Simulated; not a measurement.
# Single point on YMn

This is YMn placed on the sites of the CsCl structure (a generated, not necessarily known, phase), then sheared and rattled, one atom being moved towards a neighbour.

Level of theory: PBE (plane waves with cell-specific all-electron datasets, no frozen core, scalar-relativistic, Dirac core shells, point nucleus). k-points 2×2×2 (half-step shift), Fermi–Dirac smearing of 0.15 eV. The mesh is coarse, so the numbers hold for this sampling and aren't converged over the zone. In metals such a mesh can move stress, forces and moments by their own size. No spin polarisation. So it leaves out the moments that atoms of Mn often carry.

```
CELL_PARAMETERS angstrom
3.58806 0.12339 0.03736
0.12339 3.22886 -0.01093
0.03736 -0.01093 3.45674
ATOMIC_POSITIONS crystal
Y 0.23119 0.67058 0.86580
Mn 0.79475 0.12513 0.30547
```

| atom | Fx (eV/Å) | Fy (eV/Å) | Fz (eV/Å) |
| --- | --- | --- | --- |
| Y1 | 1.173 | -0.796 | -1.028 |
| Mn2 | -1.173 | 0.796 | 1.028 |

Stress (GPa; xx, yy, zz, yz, xz, xy; compression positive): -1.16, 10.76, 2.19, 1.19, -1.64, -2.87.

* Pressure: 3.93 GPa
* Largest force: 1.751 eV/Å
